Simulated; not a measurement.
input.yaml

```yaml
crystal:
  lattice:
    - [-1.7855579777, 1.7855579777, 1.7855579777]
    - [1.7855579777, -1.7855579777, 1.7855579777]
    - [1.7855579777, 1.7855579777, -1.7855579777]
  atoms:
    - { symbol: Sc, position: [0.0, 0.0, 0.0] }
hamiltonian:
  xc: lda
  pseudopotentials:
    kind: paw
    paw:
      Sc: "pseudopotentials/Sc.paw"
basis:
  ecutwfc: 420
  fft_grid_basis: typed
kpoints:
  mp_grid: { grid: [20, 20, 20], shift: [0, 0, 0] }
magnetization:
  spin_polarized: false
scf:
  occupations: { method: fermi_dirac, width: 0.1 }
```

Terminal output

```
Warning: the record states the generating functional pbe (its physics header spells it `PBE`), which answers neither for hamiltonian.xc's functional nor for the lda family's — results may be inconsistent (PPs are generated against a specific XC)
Engine: dft, aarch64-unknown-linux-gnu
Pseudopotentials: kind: paw
Pseudopotential: Sc, paw, valence charge 11, recommended cutoff 420 eV (normal) 
Functional definition: SPW92
  exchange = slater_x
  correlation = pw_c
Crystal: 1 atoms, lattice volume = 22.771 Å³
Basis set: ecut = 420 eV, 429 PW (Γ)
Bands: 10, of which v1, the nominal top of the filled ones, is band 6 counted from 1 (5 counted from 0)
Symmetry: 48 space group operations
Space group: Im-3m (ITA 229), of the structure as read, at distance tolerance 2.8e-5 Å
k-points: 256 of 8000
Non-local potential: Sc, projectors of the file, l = 0: 3, l = 1: 2, l = 2: 3, l = 3: 1
PAW form: soft (Blöchl's): semilocal exchange-correlation on the pseudo side does not see the compensation charge
PAW frozen core: Sc, regenerated for the run's functional, and the local potential with it (the file was generated under x = pbe(κ = 0.804, μ = 0.2195149727645171), c = pbe(β = 0.06672455060314922))
PAW one-centre angular grid: Sc, 590 points (default); XC on 64 Gauss nodes
Initial density: superposition of atomic densities (neutral atoms: chi_scale 0, normalization atom), corrected by the library's trained network
Initial wavefunctions: pseudopotential atomic-orbital guess
Functional: x = slater, c = lda
SCF iter   1: F=—  HF=-2088.934258 eV  |F-HF|=—  |Δ(HF+E_count)|=         —  Δρ=4.41e-3  dr2=2.39e-3  ethr=1.77e-3  ⟨swp⟩=4.2  Hψ=13558  notcnv=0
SCF iter   2: F=—  HF=-2088.933973 eV  |F-HF|=—  |Δ(HF+E_count)|=   2.85e-4  Δρ=2.16e-3  dr2=5.12e-4  ethr=2.17e-5  ⟨swp⟩=1.0  Hψ=4608  notcnv=0
SCF iter   3: F=—  HF=-2088.934039 eV  |F-HF|=—  |Δ(HF+E_count)|=   6.64e-5  Δρ=2.83e-4  dr2=1.95e-5  ethr=4.66e-6  ⟨swp⟩=2.0  Hψ=3590  notcnv=0
SCF iter   4: F=—  HF=-2088.934032 eV  |F-HF|=—  |Δ(HF+E_count)|=   6.74e-6  Δρ=6.25e-5  dr2=3.25e-7  ethr=1.77e-7  ⟨swp⟩=2.7  Hψ=4359  notcnv=0
iter 5 did not close the SCF: its close was put off for the readings that it lacked (scf_convergence_deferred on its scf_iter line)
SCF iter   5: F=-2088.934033 eV  HF=-2088.934033 eV  |F-HF|=1.60e-8  |Δ(HF+E_count)|=   1.01e-7  Δρ=9.88e-6  dr2=2.41e-8  ethr=2.95e-9  ⟨swp⟩=2.4  Hψ=3588  notcnv=0
SCF iter   6: F=-2088.934033 eV  HF=-2088.934033 eV  |F-HF|=8.64e-12  |Δ(HF+E_count)|=   7.58e-9  Δρ=4.77e-7  dr2=2.95e-11  ethr=2.19e-10  ⟨swp⟩=1.0  Hψ=7039  notcnv=0
SCF 1 converged in 6 iterations: F = -2088.934033 eV  dr2 = 2.95e-11
SCF converged after 6 iterations
Free energy (F): -2088.934033 eV
Harris-Foulkes:  -2088.934033 eV  (|F-HF|=8.64e-12)
Internal energy: -2088.856057 eV  (E = F + TS)
E sigma→0 (E₀):  -2088.895045 eV
Entropy (-TS):   -0.077975 eV (-77.975 meV/atom)
Fermi energy:    10.028546 eV
--- Per-component energies (eV) ---
  E_band       = -157.682230
  E_kinetic    = 261.270377
  E_local      = -813.070314  (includes V_loc(G=0)·N_el)
  E_nonlocal   = 87.380210
  E_hartree    = 276.342553
  E_xc         = -103.106096
  E_vxc        = -128.534094  (∫ρ·V_xc dr)
  E_paw        = -910.181813  (= ΣΔE_a)
  E_vpaw       = -117.413653  (= ΣTr[D̂ρ^β])
  E_aug_tail   = 0.000010  (compensation charges beyond the density's cutoff)
  E_ewald      = -887.795906
  E_core_change = 0.304923  (= ΣΔE_core)
  E_smearing   = -0.077975  (= −TS)
  E_closure    = 0.000000  (closes the sum)
  Σ components = -2088.934033   (vs F -2088.934033, Δ=0.00e0)
```

The run behind this needed 1.5 s (wall time) on 2 threads (processor not recorded). The program was a development build.
